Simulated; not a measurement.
# LiF: rattling a relaxed structure

It was reached by relaxing an invented guess, and it needn't be the stable form of this composition.

Computed with an electronic-structure code, DFT PBE, scalar-relativistic, plane waves, PAW. Plane waves to 420 eV, a k mesh through Γ of 4×4×4 on the computed 16-atom cell and Gaussian smearing (0.02 eV); no spin polarisation.

The cell below (16 atoms, space group Pa-3 (No. 205)) is relaxed within its symmetry.

```yaml
crystal:
  lattice:
    - [5.39429, 0.00000, 0.00000]
    - [0.00000, 5.39429, 0.00000]
    - [0.00000, 0.00000, 5.39429]
  atoms:
    - { symbol: Li, position: [0.84438, 0.84438, 0.84438] }
    - { symbol: Li, position: [0.65562, 0.15562, 0.34438] }
    - { symbol: Li, position: [0.34438, 0.65562, 0.15562] }
    - { symbol: Li, position: [0.15562, 0.34438, 0.65562] }
    - { symbol: Li, position: [0.34438, 0.84438, 0.65562] }
    - { symbol: Li, position: [0.65562, 0.34438, 0.84438] }
    - { symbol: Li, position: [0.84438, 0.65562, 0.34438] }
    - { symbol: Li, position: [0.15562, 0.15562, 0.15562] }
    - { symbol: F, position: [0.64962, 0.64962, 0.64962] }
    - { symbol: F, position: [0.35038, 0.35038, 0.35038] }
    - { symbol: F, position: [0.14962, 0.64962, 0.85038] }
    - { symbol: F, position: [0.85038, 0.14962, 0.64962] }
    - { symbol: F, position: [0.64962, 0.85038, 0.14962] }
    - { symbol: F, position: [0.85038, 0.35038, 0.14962] }
    - { symbol: F, position: [0.14962, 0.85038, 0.35038] }
    - { symbol: F, position: [0.35038, 0.14962, 0.85038] }
```

For the test it was strained at random (σ = 1.5 % a component), the atoms were moved at random (σ = 0.10 Å), and all was relaxed again on a coarse 4×4×4 mesh (in the run’s order of axes) with 0.10 eV smearing, with no symmetry imposed.

Q: What happens?

A: It returns, within 1 meV/atom of the unmoved cell on that mesh and with the same symmetry when read at 0.1 Å (P-1 at 0.01 Å, so small strains and shifts remain). So it is stable against the distortions that fit this cell and that this random move excites. Modes that don't fit the cell aren't tested.

Wall-clock times with 16 atoms in the input, where recorded: PBE single point, 3.2 s; PBE cell relaxation (2 runs), 19 s to 2.1 min each. They ran on one thread of Intel Xeon Platinum 8488C (Sapphire Rapids). Launch command: `dft run input.yaml --threads 1 --pin off --max-ram 2560MiB --backend cpu --events-out ev --progress --plain --runs-dir out`. Each time covers all that its run computed. The hosts were shared with other jobs. The program was a development build.
